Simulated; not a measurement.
Method: DFT PBE, scalar-relativistic, plane waves, PAW. Settings: cutoff 420 eV, Γ-centred meshes spaced at most about 0.3 Å⁻¹, and about 0.25 Å⁻¹ or finer for metals (2π included), Gaussian smearing. No spin polarisation in the final relaxations.

Temperature and zero-point effects are left out. All come from trial cells, and lower structures may exist.

Problem. These unrelaxed guesses for Sr2AlO are each relaxed within their symmetry. Order them by the energy at which they end, lowest first.
A.

```cif
data_structure
_symmetry_space_group_name_H-M 'P4/mmm'
_symmetry_Int_Tables_number 123
_cell_length_a 4.3558
_cell_length_b 4.3558
_cell_length_c 4.1233
_cell_angle_alpha 90.000
_cell_angle_beta 90.000
_cell_angle_gamma 90.000
_cell_volume 78.23
loop_
_atom_site_label
_atom_site_type_symbol
_atom_site_symmetry_multiplicity
_atom_site_Wyckoff_symbol
_atom_site_fract_x
_atom_site_fract_y
_atom_site_fract_z
_atom_site_occupancy
Sr1 Sr 2 e 0.00000 0.50000 0.50000 1
Al1 Al 1 a 0.00000 0.00000 0.00000 1
O1 O 1 c 0.50000 0.50000 0.00000 1
```

B.

```cif
data_structure
_symmetry_space_group_name_H-M 'P-4m2'
_symmetry_Int_Tables_number 115
_cell_length_a 4.0418
_cell_length_b 4.0418
_cell_length_c 5.7042
_cell_angle_alpha 90.000
_cell_angle_beta 90.000
_cell_angle_gamma 90.000
_cell_volume 93.18
loop_
_atom_site_label
_atom_site_type_symbol
_atom_site_symmetry_multiplicity
_atom_site_Wyckoff_symbol
_atom_site_fract_x
_atom_site_fract_y
_atom_site_fract_z
_atom_site_occupancy
Sr1 Sr 2 g 0.00000 0.50000 0.25301 1
Al1 Al 1 c 0.50000 0.50000 0.50000 1
O1 O 1 a 0.00000 0.00000 0.00000 1
```

C.

```cif
data_structure
_symmetry_space_group_name_H-M 'P6mm'
_symmetry_Int_Tables_number 183
_cell_length_a 4.9889
_cell_length_b 4.9889
_cell_length_c 4.7861
_cell_angle_alpha 90.000
_cell_angle_beta 90.000
_cell_angle_gamma 120.000
_cell_volume 103.16
loop_
_atom_site_label
_atom_site_type_symbol
_atom_site_symmetry_multiplicity
_atom_site_Wyckoff_symbol
_atom_site_fract_x
_atom_site_fract_y
_atom_site_fract_z
_atom_site_occupancy
Sr1 Sr 2 b 0.33333 0.66667 0.92189 1
Al1 Al 1 a 0.00000 0.00000 0.61203 1
O1 O 1 a 0.00000 0.00000 0.89955 1
```

D.

```cif
data_structure
_symmetry_space_group_name_H-M 'P4/mmm'
_symmetry_Int_Tables_number 123
_cell_length_a 3.6582
_cell_length_b 3.6582
_cell_length_c 5.1675
_cell_angle_alpha 90.000
_cell_angle_beta 90.000
_cell_angle_gamma 90.000
_cell_volume 69.15
loop_
_atom_site_label
_atom_site_type_symbol
_atom_site_symmetry_multiplicity
_atom_site_Wyckoff_symbol
_atom_site_fract_x
_atom_site_fract_y
_atom_site_fract_z
_atom_site_occupancy
Sr1 Sr 1 b 0.00000 0.00000 0.50000 1
Sr2 Sr 1 c 0.50000 0.50000 0.00000 1
Al1 Al 1 a 0.00000 0.00000 0.00000 1
O1 O 1 d 0.50000 0.50000 0.50000 1
```

Solution. B (ends in P-4m2, 0 meV/atom), C (ends in P6/mmm, 292 meV/atom), D (ends in P4/mmm, 0.49 eV/atom), A (ends in P4/mmm, 0.56 eV/atom).

In P-4m2, P6/mmm, P4/mmm at 27.7 Å³/atom, P4/mmm at 24.8 Å³/atom an odd number of electrons in the primitive cell allows no gap without spin; a larger cell or a magnetic state could open one. Cells relaxed within their symmetry can be saddle points. Some types were kept out of the candidates beforehand, so the set may lack a known form.

Run times: 4 of the runs behind this (PBE cell relaxation; inputs of 4 atoms) needed 64 s to 2.5 min of wall time each, on one thread of Arm Neoverse V1. Launch command: `dft run input.yaml --threads 1 --pin off --max-ram 2560MiB --backend cpu --events-out ev --progress --plain --runs-dir out`. The hosts were shared, and the program was a development build.
